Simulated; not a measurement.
Computed with DFT PBE, scalar-relativistic, plane waves, PAW. Settings: cutoff 420 eV, Γ-centred meshes spaced at most about 0.3 Å⁻¹, and about 0.25 Å⁻¹ or finer for metals (2π included), Gaussian smearing. Spin is collinear in cells that carry moments; the others ran without spin or lost their moments.

Each guess is relaxed in cell and atoms at zero pressure, on a coarse mesh first where it starts far from rest and then on a converged one. The steps can't lower the symmetry of the start, but it can rise. Energies are static (0 K, no zero-point motion).

Two unrelaxed guesses for BaReH6:

Guess 1.

```
CELL_PARAMETERS angstrom
4.22831 0.00000 0.00000
-2.11415 3.66182 0.00000
0.00000 0.00000 5.69524
ATOMIC_POSITIONS crystal
Ba 0.00000 0.00000 0.50000
Re 0.00000 0.00000 0.00000
H 0.50000 0.00000 0.00000
H 0.00000 0.50000 0.00000
H 0.50000 0.50000 0.00000
H 0.50000 0.00000 0.50000
H 0.00000 0.50000 0.50000
H 0.50000 0.50000 0.50000
```

Guess 2.

```
CELL_PARAMETERS angstrom
3.74198 0.00000 0.00000
0.00000 3.74198 0.00000
0.00000 0.00000 6.75333
ATOMIC_POSITIONS crystal
Ba 0.00000 0.00000 0.00000
Re 0.00000 0.00000 0.50000
H 0.50000 0.50000 0.15088
H 0.00000 0.50000 0.67260
H 0.50000 0.50000 0.84912
H 0.50000 0.00000 0.67260
H 0.00000 0.50000 0.32740
H 0.50000 0.00000 0.32740
```

**Question.** Do they relax into the same structure? If not, which is lower?

**Answer.** No. Guess 2 ends lower, by 0.94 eV/atom. Guess 1: P6/mmm at 11.0 Å³/atom → P6/mmm at 13.6 Å³/atom; Guess 2: P4/mmm at 11.8 Å³/atom → P4/mmm at 12.0 Å³/atom. Counting H atoms around Ba and Re (those within 1.25 times the shortest such distance or 1.15 times the sum of covalent radii), the end of guess 1 has Ba 6, Re 6 and the end of guess 2 has Ba 8, Re 8. End of guess 1. Conventional cell: a = 4.262 Å, c = 6.894 Å. Ba is surrounded by 6 H at 2.13 Å and 2 Re at 3.45 Å; around Re lie 6 H at 2.13 Å and 2 Ba at 3.45 Å; around H on its first site lie 4 H at 2.13 Å and 2 Re at 2.13 Å; 1 more site not described. End of guess 2. Conventional cell: a = 3.065 Å, c = 10.257 Å. Around Ba lie 8 H at 2.51 Å and 4 Ba at 3.07 Å; Re is surrounded by 8 H at 1.86 Å; around H on a site of symmetry 4mm lie 4 Ba at 2.51 Å, 1 H at 2.52 Å and 8 H at 3.07–3.20 Å; 1 more site not described.

Ends held by symmetry can be saddle points. Neither end is the lowest form computed: that has space group Fm-3m (No. 225) and lies 61 meV/atom below the better end. Even the lowest of the cells shown lies +0.25 eV/atom against the elements. Weakly bound directions are ill-defined at this level, which has no dispersion term (P4/mmm), and this can change margins and order among such cells. Spin–orbit coupling, which can matter for Re, is left out. With hydrogen, zero-point motion can shift such differences by 10 meV/atom or more. The magnetic state reached may not be the lowest. Some structure types and database cells were kept out of the candidates from the start, so a known form may be missing.
